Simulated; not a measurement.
RbCl at 2.1 GPa: from Born charge to LO–TO splitting and polaron coupling

Method: DFT LDA, scalar-relativistic, plane waves, PAW. Settings: 420 eV plane-wave cutoff, Γ-centred 6×6×6 mesh, fixed occupations. No spin polarisation. Phonons by linear response, acoustic sum rule imposed.

The cell is fixed (symmetry leaves no force on the atoms) and stands under 2.1 GPa:
```
Rb Cl
1.0
     0.00000    3.41640    3.41640
     3.41640    0.00000    3.41640
     3.41640    3.41640    0.00000
Rb Cl
1 1
Direct
  0.00000 0.00000 0.00000
  0.25000 0.25000 0.25000
```

The cell is the ideal cubic zincblende prototype; this isn't the usual structure of the compound.

Linear response gives ν_TO = 178.1 cm⁻¹, Born charges ±1.053 e (positive on Rb) and ε∞ = 2.160. The primitive cell holds 79.751 Å³, and the masses are 85.468 and 35.450 amu.

Task: Find ν_LO and the static dielectric constant.

Result: The long-wave field adds a restoring force: ω_LO² − ω_TO² = Z*²e²/(ε_vac ε∞ μV). In these units ν_LO² − ν_TO² = 4.92064×10⁷ Z*²/(μ V ε∞) cm⁻², with μ = m₁m₂/(m₁ + m₂) = 25.057 amu: 12642 cm⁻². So ν_LO = √(178.1² + 12642) = 210.6 cm⁻¹, and the run gives 210.6. Lyddane–Sachs–Teller then gives ε0 = ε∞ (ν_LO/ν_TO)² = 3.02, against 3.02 in the run (it forms both from the same three quantities, so the match checks the arithmetic only). Between ν_TO and ν_LO the dielectric function is negative and an undamped crystal reflects fully: a reststrahlen band from 47.5 to 56.2 μm.

Task: What do the Clausius–Mossotti polarisability and the Szigeti charge come to?

Result: With the Lorentz local field, α = (3V/4π)(ε∞ − 1)/(ε∞ + 2) = 5.31 Å³ for the pair, and e_S = 3Z*/(ε∞ + 2) = 0.76 e. The Born charge includes the electrons' response to the dipole's own local field, and e_S takes that enhancement out. The Lorentz field assumes point-like polarisable ions, a fair picture at this small ε∞.

Task: How strongly does a slow electron couple to the LO mode?

Result: For one isotropic parabolic band, Fröhlich's constant is α_F = (1/ε∞ − 1/ε0) √(m* Ry/ħω_LO), with Ry = 13.606 eV, ħω_LO = 26.1 meV and m* in free-electron masses: α_F = 0.1320 × 22.83 × √m* = 3.01 √m*. The band mass isn't part of this run; for m* = 0.1, 0.3 and 1 it gives 0.95, 1.65, 3.01. In weak coupling the polaron lies α_F ħω_LO below the band edge (43 meV at m* = 0.3) with a mass m*(1 + α_F/6); past α_F of about 5 or 6 that expansion fails. A semilocal functional's ε∞ tends to be too large, which taken alone lowers α_F.

Cost: 1 run of about 0.7 core-minutes, on Arm Neoverse N1 (shared hosts).